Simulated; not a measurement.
Crystal: CuO.

```
Cu O
1.0
     3.17953    0.00000    0.00000
    -1.58977    2.75356    0.00000
     0.00000    0.00000    4.43149
Cu O
2 2
Cartesian
  0.0000 0.0000 0.0000
  0.0000 0.0000 2.2157
  0.0000 1.8357 1.1079
  1.5898 0.9179 3.3236
```

Measurements of this composition are mostly on another form, of space group No. 15.

Program: an electronic-structure code. Alike in all runs: task projected density of states; level LDA+U; potentials or basis built-in PAW; no spin polarisation; cell as given; k mesh 10 × 10 × 6; cutoff (eV) 420; smearing fermi-dirac 0.05 eV.

**Question.** Order these runs on this cell by their pressure, lowest first.
A. U Cu d U = 3 eV
B. U Cu d U = 6 eV
C. U Cu d U = 8 eV

**Answer.** A (-8.5 GPa), B (-6.5 GPa), C (-4.7 GPa).

Caveats: the run has no spin polarisation; U without spin polarisation on a metal has little footing; the PAW data sets come from PBE, with cores solved anew for the run's functional, which leaves a small shift of forces and pressure.

Time and hardware: 3 timed runs behind this (inputs of 4 atoms) took 6.8 to 7.2 s of wall time each, on 2 threads of Arm Neoverse V2. The hosts were shared, and the program was a development build.
